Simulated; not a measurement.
Computed with DFT PBE, scalar-relativistic, plane waves, PAW. All cells share a 420 eV cutoff and Γ-centred k meshes spaced about 0.3 Å⁻¹ or finer (0.25 for metals, 2π included). No spin polarisation.

All energies are static (0 K, no zero-point motion).

Two forms of Bi₂Pd₃Br were relaxed alike.

A.

```yaml
crystal:
  lattice:
    - [3.69236, 0.00000, 0.00000]
    - [0.00000, 3.69236, 0.00000]
    - [0.00000, 0.00000, 10.69152]
  atoms:
    - { symbol: Bi, position: [0.50000, 0.50000, 0.65787] }
    - { symbol: Bi, position: [0.50000, 0.50000, 0.34213] }
    - { symbol: Pd, position: [0.00000, 0.00000, 0.50000] }
    - { symbol: Pd, position: [0.00000, 0.00000, 0.23319] }
    - { symbol: Pd, position: [0.00000, 0.00000, 0.76681] }
    - { symbol: Br, position: [0.00000, 0.00000, 0.00000] }
```

B.

```yaml
crystal:
  lattice:
    - [5.92826, 0.00000, 0.00000]
    - [-2.96413, 5.13402, 0.00000]
    - [0.00000, 0.00000, 4.60911]
  atoms:
    - { symbol: Bi, position: [0.33333, 0.66667, 0.00000] }
    - { symbol: Bi, position: [0.66667, 0.33333, 0.00000] }
    - { symbol: Pd, position: [0.50000, 0.00000, 0.50000] }
    - { symbol: Pd, position: [0.00000, 0.50000, 0.50000] }
    - { symbol: Pd, position: [0.50000, 0.50000, 0.50000] }
    - { symbol: Br, position: [0.00000, 0.00000, 0.50000] }
```

Problem. Which form is favoured at zero pressure, and by what margin per atom?

Solution. A is lower, by 38 meV/atom. A has space group P4/mmm (No. 123), 24.3 Å³/atom and no gap on its mesh; B has space group P6/mmm (No. 191), 23.4 Å³/atom and no gap. Counting Bi or Pd atoms around Br (for each partner element, those within 1.25 times its shortest distance or 1.15 times the sum of covalent radii, where it is the nearest in units of that sum or under 1.3), A has Br 2 and B has Br 6. The lower one is the more open, so pressure narrows the difference. In A, Bi is surrounded by 4 Pd at 2.86 Å, 4 Pd at 3.11 Å, 1 Bi at 3.38 Å and 4 Bi at 3.69 Å; Pd on a site of symmetry 4/mmm has 2 Pd at 2.85 Å, 8 Bi at 3.11 Å and 4 Pd at 3.69 Å; Br has 2 Pd at 2.49 Å; 1 more site not described. In B, Bi has 6 Pd at 2.87 Å and 3 Bi at 3.42 Å; Pd has 4 Bi at 2.87 Å, 4 Pd at 2.96 Å and 2 Br at 2.96 Å; Br is surrounded by 6 Pd at 2.96 Å. Both come from trial cells of a structure search, whose lowest cell (Cm, 23.5 Å³/atom) lies 40 meV/atom below the lower of the two.

Spin–orbit coupling, which can matter for Bi, is left out. Trial moments fell under 0.15 μB along the way in P4/mmm and P6/mmm; another start might hold them. With atoms moved at random, A (by 40 meV/atom) fell into a lower structure. B had no clear such test and can be a saddle point. Some types were kept out of the candidates beforehand, so the set may lack a known form.

Wall time of the runs, where recorded: PBE single point (4 runs, 6 atoms), 28 to 64 s each on one thread; PBE cell relaxation (3 runs, 6 to 12 atoms), 2.3 to 13 min each on 1 to 4 threads; PBE phonon run, 17 min on 3 threads. They ran on Intel Xeon at 2.5 GHz (Skylake/Cascade Lake). Launch command of the longest: `dft run input.yaml --threads 3 --pin off --max-ram 7680MiB --backend cpu --events-out ev --progress --plain --runs-dir out`. The times give a sense of scale, and aren't a controlled comparison. The hosts were shared, and the program was a development build.
